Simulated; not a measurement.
A Ga vacancy next to a N vacancy in wurtzite GaN, 94 atoms, charge +1

Level of theory: DFT, PBEsol, PAW, plane waves.

Command:

```sh
dft run in.yaml --threads 8 --pin off --max-ram 118750MiB --runs-dir r --events-out ev --progress --plain --backend cuda --devices 0, --max-vram 170GiB
```

The input less its lattice and atoms (starting moments on atoms near the defect: 3 μB in all):

```yaml
crystal:
  symmetry: { detect: false }
kpoints:
  mp_grid: { grid: [1, 1, 1], shift: [0.25, 0.25, 0.25] }
hamiltonian:
  xc: pbesol
total_charge: 1
magnetization:
  spin_polarized: true
scf:
  occupations: { method: fermi_dirac, width: 0.01 }
relax:
  f_tol: 0.03
  max_steps: 80
  escape_saddle: false
  adjacent_minimum: "off"
output:
  forces: true
  eigenvalues: true
  populations: true
  charged_corrections: { epsilon: 9.5 }
```

Start:

```
Ga N
1.0
     9.54824    0.00000    0.00000
     0.00000   11.02535    0.00000
     0.00000    0.00000   10.37124
Ga N
47 47
Cartesian
  1.5986 0.9492 2.5833
  1.6029 0.9169 7.7938
  9.5343 3.6531 2.5891
  9.5381 3.6635 7.7615
  4.7561 0.9356 2.5891
  4.8110 0.9183 7.7819
  3.1517 3.6763 2.5831
  3.1900 3.7110 7.8082
  1.5877 6.4134 2.5472
  1.6033 6.3955 7.7917
  0.0167 9.1790 2.5836
  9.5481 9.1610 7.7922
  7.9445 0.9122 2.5956
  7.9861 0.9470 7.7965
  6.4094 3.6740 2.6053
  6.3543 3.6887 7.7817
  4.7351 6.4359 2.6172
  4.7470 6.4065 7.7804
  3.2064 9.1901 2.5612
  3.1588 9.2018 7.7888
  7.9534 6.4510 2.6074
  7.9432 6.4390 7.7808
  6.3952 9.1664 2.6113
  6.3679 9.1748 7.7954
  0.0093 1.8089 5.2134
  0.0024 1.8534 10.3664
  3.1590 1.8273 5.2014
  3.1997 1.8518 0.0200
  1.5940 4.5540 5.2143
  1.5810 4.6119 10.3390
  0.0384 7.3449 5.1741
  0.0182 7.3806 0.0248
  6.3521 1.8484 5.1545
  6.3712 1.8678 0.0025
  4.8011 4.6043 10.3501
  3.1881 7.3773 5.1848
  3.1799 7.3601 10.3590
  1.6155 10.1440 5.1535
  1.6003 10.1204 10.3615
  7.9518 4.5776 5.2059
  7.9766 4.5716 10.3436
  6.3658 7.3612 5.1689
  6.3744 7.3520 0.0366
  4.7656 10.0762 5.1799
  4.7980 10.1240 10.3644
  7.9741 10.0989 5.1957
  7.9434 10.0913 0.0339
  9.5397 1.8403 1.9465
  0.0179 1.8398 7.1573
  3.2123 1.8529 1.9483
  3.1804 1.8176 7.1498
  1.6051 4.5714 1.9213
  1.6162 4.5959 7.1428
  0.0111 7.3570 1.9515
  9.5366 7.3853 7.1767
  6.3581 1.8347 1.9291
  6.3429 1.8300 7.1318
  4.7797 4.6083 1.9659
  3.1847 7.3444 1.9572
  3.1913 7.2925 7.0977
  1.5934 10.1211 1.9673
  1.5970 10.1165 7.1504
  7.9686 4.6176 1.9579
  7.9529 4.5744 7.1540
  6.3773 7.3770 1.9274
  6.3864 7.3255 7.1487
  4.7738 10.0751 1.9569
  4.7873 10.0830 7.0921
  7.9911 10.1041 1.9255
  7.9878 10.1134 7.1295
  1.5896 0.9266 4.5657
  1.5953 0.9329 9.7414
  9.5248 3.6926 4.5233
  0.0159 3.6646 9.7331
  4.7668 0.9196 4.5425
  4.7833 0.9483 9.7551
  3.1754 3.6628 4.5829
  3.1850 3.6572 9.7478
  1.5872 6.4685 4.5375
  1.6011 6.4350 9.7161
  9.5305 9.2267 4.4884
  0.0428 9.2457 9.7028
  7.9516 0.9085 4.5703
  7.9716 0.9147 9.7298
  6.3852 3.6325 4.5193
  6.3647 3.6939 9.7432
  4.7716 6.4403 4.5320
  4.7446 6.4452 9.7479
  3.1877 9.2086 4.5094
  3.2005 9.2055 9.7692
  7.9248 6.4149 4.5278
  7.9433 6.4194 9.7486
  6.3802 9.1772 4.5490
  6.3637 9.1446 9.7114
```

Steps:

```csv
step,energy less the first (eV),largest force component (eV/Å)
start,0.000,1.229
1,-1.072,0.715
2,-1.474,0.073
3,-1.478,0.023
```

End:

```xyz
94
Lattice="9.5482 0.0000 0.0000 0.0000 11.0254 0.0000 0.0000 0.0000 10.3712" Properties=species:S:1:pos:R:3 pbc="T T T"
Ga    1.5994    0.9225    2.5942
Ga    1.5857    0.9107    7.7804
Ga    0.0041    3.6778    2.5966
Ga    0.0038    3.6667    7.7809
Ga    4.7787    0.9158    2.5904
Ga    4.7791    0.9081    7.7883
Ga    3.1943    3.6805    2.5965
Ga    3.0963    3.6238    7.8181
Ga    1.5927    6.4336    2.5911
Ga    1.5836    6.4431    7.7931
Ga    0.0038    9.1946    2.5929
Ga    0.0031    9.1908    7.7838
Ga    7.9584    0.9240    2.5954
Ga    7.9703    0.9139    7.7803
Ga    6.3610    3.6803    2.5993
Ga    6.4571    3.6252    7.8172
Ga    4.7783    6.4178    2.5933
Ga    4.7781    6.5374    7.8207
Ga    3.1876    9.1828    2.5942
Ga    3.1866    9.1996    7.7829
Ga    7.9630    6.4327    2.5905
Ga    7.9695    6.4400    7.7911
Ga    6.3701    9.1840    2.5956
Ga    6.3703    9.2009    7.7824
Ga    0.0048    1.8434    5.1725
Ga    0.0048    1.8385    0.0078
Ga    3.2049    1.8379    5.1755
Ga    3.1902    1.8212    0.0085
Ga    1.6069    4.6169    5.1781
Ga    1.5834    4.6057    0.0099
Ga    0.0008    7.3595    5.1814
Ga    0.0036    7.3602    0.0086
Ga    6.3543    1.8401    5.1747
Ga    6.3667    1.8216    0.0089
Ga    4.7776    4.5931    0.0030
Ga    3.1748    7.3335    5.1800
Ga    3.1714    7.3557    0.0091
Ga    1.5924   10.1036    5.1813
Ga    1.5955   10.1085    0.0052
Ga    7.9432    4.6112    5.1761
Ga    7.9729    4.6056    0.0099
Ga    6.3766    7.3373    5.1760
Ga    6.3852    7.3561    0.0096
Ga    4.7795   10.0950    5.1771
Ga    4.7782   10.0996    0.0080
Ga    7.9635   10.1091    5.1808
Ga    7.9615   10.1097    0.0052
N     0.0056    1.8395    1.9567
N     0.0051    1.8403    7.1324
N     3.1914    1.8369    1.9462
N     3.2010    1.8435    7.1349
N     1.5941    4.5977    1.9470
N     1.6041    4.6100    7.1369
N     0.0042    7.3558    1.9551
N     0.0023    7.3539    7.1371
N     6.3670    1.8371    1.9468
N     6.3564    1.8445    7.1349
N     4.7784    4.5920    1.9407
N     3.1847    7.3468    1.9471
N     3.1830    7.3348    7.1375
N     1.5991   10.1085    1.9540
N     1.5977   10.1039    7.1365
N     7.9630    4.5967    1.9469
N     7.9535    4.6051    7.1360
N     6.3718    7.3473    1.9476
N     6.3709    7.3354    7.1350
N     4.7791   10.1023    1.9555
N     4.7781   10.1036    7.1355
N     7.9588   10.1098    1.9544
N     7.9580   10.1080    7.1364
N     1.5977    0.9134    4.5486
N     1.5951    0.9217    9.7270
N     0.0053    3.6844    4.5522
N     0.0032    3.6759    9.7247
N     4.7788    0.9049    4.5452
N     4.7777    0.9115    9.7299
N     3.0585    3.6047    4.4941
N     3.1862    3.6763    9.7329
N     1.5842    6.4405    4.5446
N     1.5893    6.4353    9.7327
N     0.0036    9.1927    4.5458
N     0.0028    9.1931    9.7316
N     7.9640    0.9176    4.5483
N     7.9599    0.9228    9.7271
N     6.4952    3.6032    4.4951
N     6.3682    3.6763    9.7333
N     4.7744    6.5843    4.4902
N     4.7772    6.4297    9.7347
N     3.1813    9.1857    4.5480
N     3.1857    9.1857    9.7286
N     7.9673    6.4392    4.5454
N     7.9647    6.4346    9.7314
N     6.3770    9.1898    4.5488
N     6.3690    9.1859    9.7284
```

Self-consistency was reached.

Time: 5.5 s of wall time on one NVIDIA GB200 with 8 processor threads, on a host shared with other runs; peak host memory 2.1 GiB.

Task: How much energy did the relaxation gain, and which atom moved most?

Result: 1.48 eV in 3 steps, from a start with small random displacements; atom 77 (N) moved 0.16 Å, the median atom 0.03 Å (drift of the whole cell removed).

The moment started at 3 μB and ended at 2.9 μB; no other spin state is shown. The one k point has no symmetry partners, which can distort the end along one axis.
